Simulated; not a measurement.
input.yaml

```yaml
crystal:
  lattice:
    - [14.0, 0.0, 0.0]
    - [0.0, 14.4, 0.0]
    - [0.0, 0.0, 14.8]
  atoms:
    - { symbol: W, position: [0.5, 0.5, 0.5], spin: 2.0 }
  symmetry: { detect: false, time_reversal: true }
hamiltonian:
  xc: pbesol
  pseudopotentials:
    kind: paw
    paw:
      W: "pseudopotentials/W.paw"
basis:
  ecutwfc: 420
  fft_grid_basis: typed
kpoints:
  mp_grid: { grid: [1, 1, 1], shift: [0, 0, 0] }
magnetization:
  spin_polarized: true
scf:
  occupations: { method: fermi_dirac, width: 0.01 }
```

Terminal output

```
Warning: the record states the generating functional pbe (its physics header spells it `PBE`), which answers neither for hamiltonian.xc's functional nor for the pbesol family's — results may be inconsistent (PPs are generated against a specific XC)
Engine: dft, aarch64-unknown-linux-gnu
Pseudopotentials: kind: paw
Pseudopotential: W, paw, valence charge 14, recommended cutoff 420 eV (normal) 
Functional definition: PBEsol
  exchange = pbesol_x
  correlation = pbesol_c
Crystal: 1 atoms, lattice volume = 2983.680 Å³
Basis set: ecut = 420 eV, 58327 PW (Γ)
Bands: 12, of which v1, the nominal top of the filled ones, is band 7 counted from 1 (6 counted from 0)
Symmetry: 1 space group operations
k-points: 1
Non-local potential: W, projectors of the file, l = 0: 3, l = 1: 2, l = 2: 2, l = 3: 1
PAW form: soft (Blöchl's): semilocal exchange-correlation on the pseudo side does not see the compensation charge
PAW frozen core: W, regenerated for the run's functional, and the local potential with it (the file was generated under x = pbe(κ = 0.804, μ = 0.2195149727645171), c = pbe(β = 0.06672455060314922))
PAW one-centre angular grid: W, 590 points (default); XC on 64 Gauss nodes
Initial density: superposition of atomic densities (neutral atoms: chi_scale 0, normalization atom)
Starting moments: Σ|m| = 2 μB on 1 of 1 site
Initial wavefunctions: pseudopotential atomic-orbital guess
Functional: x = pbesol(κ = 0.804, μ = 0.12345679012345678), c = pbesol(β = 0.046)
iter 1 solved again at ethr=7.51e-5 eV; its pass at ethr=3.10e-3 eV (dr2=1.05e-2 eV) is discarded
SCF iter   1: F=—  HF=-10246.820272 eV  |F-HF|=—  |Δ(HF+E_count)|=         —  Δρ=5.50e-3 (↑5.50e-3 ↓5.16e-3)  dr2=1.09e-2  dr2_m=7.77e-1  M=4.026 μB ∫|m|=4.030 μB  β_m=0.30  ethr=7.51e-5  ⟨swp⟩=2.0  Hψ=190  notcnv=0
Mixer restart at iter 1: flushing history
spin=Collinear: Resta preconditioning applied to the charge; magnetization (m = ρ↑ − ρ↓) channel mixes plain (no charge-response kernel on spin).
SCF iter   2: F=—  HF=-10246.732110 eV  |F-HF|=—  |Δ(HF+E_count)|=   8.82e-2  Δρ=4.52e-3 (↑4.52e-3 ↓3.84e-3)  dr2=3.81e-2  dr2_m=4.77e-1  M=4.281 μB ∫|m|=4.285 μB  β_m=0.60  ethr=7.51e-5  ⟨swp⟩=3.0  Hψ=55  notcnv=0
SCF iter   3: F=—  HF=-10246.931129 eV  |F-HF|=—  |Δ(HF+E_count)|=   1.99e-1  Δρ=1.85e-3 (↑1.85e-3 ↓1.29e-3)  dr2=7.69e-2  dr2_m=5.86e-2  M=5.777 μB ∫|m|=5.781 μB  β_m=0.82  ethr=7.51e-5  ⟨swp⟩=4.5  Hψ=80  notcnv=0
SCF iter   4: F=—  HF=-10243.973942 eV  |F-HF|=—  |Δ(HF+E_count)|=         —  Δρ=4.78e-3 (↑4.78e-3 ↓1.73e-3)  dr2=9.70e-1  dr2_m=2.49e-1  M=6.000 μB ∫|m|=6.003 μB  β_m=1.00  ethr=7.51e-5  ⟨swp⟩=9.0  Hψ=150  notcnv=0  defer=1  κ⁻¹=2.3e-3(r=2)
SCF iter   5: F=—  HF=-10244.916341 eV  |F-HF|=—  |Δ(HF+E_count)|=   9.42e-1  Δρ=7.54e-3 (↑7.54e-3 ↓2.95e-3)  dr2=2.70e0  dr2_m=6.13e-1  M=4.000 μB ∫|m|=4.007 μB  β_m=0.82  ethr=3.57e-4  ⟨swp⟩=4.5  Hψ=91  notcnv=0  defer=2
SCF iter   6: F=—  HF=-10219.188441 eV  |F-HF|=—  |Δ(HF+E_count)|=    2.57e1  Δρ=3.27e-2 (↑3.27e-2 ↓8.65e-3)  dr2=6.85e1  dr2_m=1.01e1  M=6.000 μB ∫|m|=6.008 μB  β_m=0.56  ethr=3.57e-4  ⟨swp⟩=9.5  Hψ=158  notcnv=0  defer=3  recentre
SCF iter   7: F=—  HF=-10246.953231 eV  |F-HF|=—  |Δ(HF+E_count)|=    2.78e1  Δρ=3.06e-3 (↑3.06e-3 ↓9.82e-4)  dr2=6.54e-1  dr2_m=8.49e-2  M=6.000 μB ∫|m|=6.004 μB  β_m=0.53  ethr=3.57e-4  ⟨swp⟩=8.0  Hψ=157  notcnv=0  defer=4
SCF iter   8: F=—  HF=-10247.370014 eV  |F-HF|=—  |Δ(HF+E_count)|=   4.17e-1  Δρ=1.23e-3 (↑1.23e-3 ↓1.35e-4)  dr2=1.65e-1  dr2_m=1.07e-2  M=6.000 μB ∫|m|=6.004 μB  β_m=0.64  ethr=3.57e-4  ⟨swp⟩=3.5  Hψ=64  notcnv=0  defer=3
SCF iter   9: F=—  HF=-10247.193705 eV  |F-HF|=—  |Δ(HF+E_count)|=   1.76e-1  Δρ=2.58e-3 (↑2.58e-3 ↓7.77e-4)  dr2=3.83e-1  dr2_m=6.67e-2  M=6.000 μB ∫|m|=6.004 μB  β_m=0.82  ethr=3.57e-4  ⟨swp⟩=3.5  Hψ=75  notcnv=0  defer=4  recentre
SCF iter  10: F=—  HF=-10247.378032 eV  |F-HF|=—  |Δ(HF+E_count)|=   1.84e-1  Δρ=1.04e-3 (↑1.04e-3 ↓9.84e-5)  dr2=1.04e-1  dr2_m=8.41e-3  M=6.000 μB ∫|m|=6.004 μB  β_m=0.91  ethr=3.57e-4  ⟨swp⟩=2.0  Hψ=39  notcnv=0  defer=4
SCF iter  11: F=—  HF=-10247.374963 eV  |F-HF|=—  |Δ(HF+E_count)|=   3.07e-3  Δρ=8.73e-4 (↑8.73e-4 ↓1.23e-4)  dr2=6.47e-2  dr2_m=6.28e-3  M=6.000 μB ∫|m|=6.004 μB  β_m=0.69  ethr=3.57e-4  ⟨swp⟩=2.0  Hψ=38  notcnv=0  defer=4
SCF iter  12: F=—  HF=-10247.391118 eV  |F-HF|=—  |Δ(HF+E_count)|=   1.62e-2  Δρ=1.81e-4 (↑1.81e-4 ↓1.85e-5)  dr2=3.35e-3  dr2_m=2.53e-4  M=6.000 μB ∫|m|=6.004 μB  β_m=0.74  ethr=3.57e-4  ⟨swp⟩=3.0  Hψ=39  notcnv=0  defer=4
SCF iter  13: F=—  HF=-10247.391457 eV  |F-HF|=—  |Δ(HF+E_count)|=   3.39e-4  Δρ=4.90e-5 (↑4.90e-5 ↓1.81e-5)  dr2=1.25e-4  dr2_m=2.50e-5  M=6.000 μB ∫|m|=6.004 μB  β_m=0.75  ethr=2.39e-5  ⟨swp⟩=2.5  Hψ=40  notcnv=0  defer=4
SCF iter  14: F=—  HF=-10247.391847 eV  |F-HF|=—  |Δ(HF+E_count)|=   3.90e-4  Δρ=1.08e-5 (↑1.08e-5 ↓2.98e-6)  dr2=4.03e-6  dr2_m=1.21e-6  M=6.000 μB ∫|m|=6.004 μB  β_m=0.80  ethr=8.90e-7  ⟨swp⟩=3.5  Hψ=52  notcnv=0  defer=4
SCF iter  15: F=—  HF=-10247.391861 eV  |F-HF|=—  |Δ(HF+E_count)|=   1.39e-5  Δρ=1.88e-6 (↑1.88e-6 ↓3.11e-7)  dr2=1.37e-7  dr2_m=2.63e-8  M=6.000 μB ∫|m|=6.004 μB  β_m=0.82  ethr=2.88e-8  ⟨swp⟩=2.5  Hψ=41  notcnv=0  defer=4
iter 16 met the thresholds in force, and the SCF goes on: an eigenvalue changes by 8.79 meV, over its tolerance of 0.50 meV (output.eigenvalues, Limitations)
SCF iter  16: F=-10247.391862 eV  HF=-10247.391862 eV  |F-HF|=6.01e-8  |Δ(HF+E_count)|=   6.46e-7  Δρ=6.25e-7 (↑6.25e-7 ↓1.27e-7)  dr2=1.96e-8  dr2_m=2.59e-9  M=6.000 μB ∫|m|=6.004 μB  β_m=0.69  ethr=7.14e-10  ⟨swp⟩=1.0  Hψ=69  notcnv=0
iter 17 met the thresholds in force, and the SCF goes on: an eigenvalue changes by 2.89 meV, over its tolerance of 0.50 meV (output.eigenvalues, Limitations)
SCF iter  17: F=-10247.391862 eV  HF=-10247.391862 eV  |F-HF|=1.34e-8  |Δ(HF+E_count)|=   5.54e-8  Δρ=2.54e-7 (↑2.54e-7 ↓2.72e-8)  dr2=8.98e-10  dr2_m=4.63e-10  M=6.000 μB ∫|m|=6.004 μB  β_m=1.00  ethr=1.40e-10  ⟨swp⟩=1.0  Hψ=68  notcnv=0
Mixer restart at iter 17: flushing history
SCF iter  18: F=-10247.391862 eV  HF=-10247.391862 eV  |F-HF|=6.73e-11  |Δ(HF+E_count)|=   1.37e-8  Δρ=3.31e-8 (↑2.62e-8 ↓3.31e-8)  dr2=1.02e-10  dr2_m=6.35e-12  M=6.000 μB ∫|m|=6.004 μB  ethr=6.41e-12  ⟨swp⟩=1.0  Hψ=70  notcnv=0
SCF 1 converged in 18 iterations: F = -10247.391862 eV  dr2 = 1.02e-10
iteration 18: the least curvature of the free energy that was read at this close is 0.805 (0.918 in the run's own bands): not negative
the search or the solves at the SCF's close seem to have found levels that the self-consistency loop had missed (the run counts 1). By its estimate they hold under 1e-12 electrons; where the run keeps them, the occupations were computed again with them
SCF converged after 18 iterations
an eigenvalue changed by more than its tolerance at an iteration that met the thresholds in force, so the SCF went on 2 times, its first undamped step at iteration 17: the last check found none over its tolerance
Magnetization: 6.0000 μB (10.0000 up, 4.0000 down)
Absolute magnetization: 6.0038 μB (∫|ρ↑−ρ↓|, with the PAW one-centre terms)
Spin contamination: 0.0011 ħ² per cell (⟨S²⟩ above its minimum at these occupations)
Per-site moments (μB) at R_I (Å): [(5.999938591750968, 5.775)]
Free energy (F): -10247.391862 eV
Harris-Foulkes:  -10247.391862 eV  (|F-HF|=6.73e-11)
Internal energy: -10247.391862 eV  (E = F + TS)
E sigma→0 (E₀):  -10247.391862 eV
Fermi energy:    -3.164390 eV
--- Per-component energies (eV) ---
  E_band       = -420.129921
  E_kinetic    = 451.121378
  E_local      = -2946.649074  (includes V_loc(G=0)·N_el)
  E_nonlocal   = 11.156926
  E_hartree    = 1213.304355
  E_xc         = -259.798591
  E_vxc        = -231.756539  (∫ρ·V_xc dr)
  E_paw        = -8438.846886  (= ΣΔE_a)
  E_vpaw       = -130.611240  (= ΣTr[D̂ρ^β])
  E_aug_tail   = -0.000065  (compensation charges beyond the density's cutoff)
  E_ewald      = -277.901696
  E_core_change = 0.221792  (= ΣΔE_core)
  E_smearing   = -0.000000  (= −TS)
  E_closure    = 0.000000  (closes the sum)
  Σ components = -10247.391862   (vs F -10247.391862, Δ=0.00e0)
--- Band table (eV) ---
  k-point 0 ↑: bands = ["-76.9587", "-41.5551", "-41.5550", "-41.5550", "-5.6788", "-3.9662", "-3.9662", "-3.9662", "-3.9662", "-3.9662", "-1.2338", "-1.2330"]
  k-point 0 ↓: bands = ["-75.2782", "-39.2393", "-39.2393", "-39.2393", "-2.3787", "-0.6245", "-0.6241", "-0.6239", "-0.6239", "-0.6238", "0.2066", "0.7384"]
```

Launched by

```sh
dft run input.yaml --threads 4 --pin off --max-ram 8192MiB --backend cpu --events-out ev --progress --plain --runs-dir out
```

On 4 threads of Arm Neoverse V1 (shared host) this took about 23 s of wall time and 86 s of CPU time, with 1.6 GiB at the peak.
